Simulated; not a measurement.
**Notes on ZnPt$_{3}$**

```
Pt Zn
1.0
     3.97115    0.02054    0.00785
     0.02054    3.98810   -0.03091
     0.00785   -0.03091    3.98401
Pt Zn
3 1
Direct
  0.99275 0.46728 0.51389
  0.52128 0.99768 0.50536
  0.49766 0.48867 0.97592
  0.01516 0.01485 0.01915
```

Single point with r2SCAN, no spin polarisation. Cutoff 500 eV, PAW datasets, 5×5×5 Γ-centred k mesh, fermi-dirac filling (width 0.1 eV).

- Contacts: Pt–Zn at 2.65 Å: least valence density 0.31 e/Å³ and ELF 0.23 there. Pt–Pt at 2.66 Å: least valence density 0.46 e/Å³ and ELF 0.32 there. Both are smooth PAW fields, read partly inside the augmentation spheres.
- Forces: The largest is on Pt3: 1.53 eV/Å, components (-0.16, 0.60, 1.40). It makes 135° with the line to a nearest neighbour, Pt1 at 2.69 Å, pointing away from it.
- Charges: Bader charges in e: Zn +0.80, Pt -0.27. In the mean Zn gives up most and Pt takes most.
- Electronic structure: It is a metal, with about 4 states/eV a cell as the mean within 0.25 eV of the Fermi level, mostly Pt d (79 %).
- Formation energy: -0.26 eV an atom against the elements' usual phases (free molecules for gases, crystals otherwise, with no correction for O₂ or N₂), so it is bound against them; other compounds may still compete. Relaxing would lower it.
- Stress: The pressure is -9.3 GPa (compression positive), so with the atoms held at these fractions the cell would first shrink; the forces are large, so a full relaxation may end otherwise. The principal stresses -11.7, -8.5, -7.6 GPa differ, so its shape would change too.

Origin: a known structure type with other elements, at an estimated volume, so it need not be a known compound. Caveats: many states at the Fermi level without spin polarisation, so a magnetic state may lie lower; the k mesh is coarse if the cell is a metal; atoms or cell far from equilibrium.

Run time: the run behind this (4 atoms in its input) needed 76 s of wall time on one thread (processor not recorded). The program was a development build.
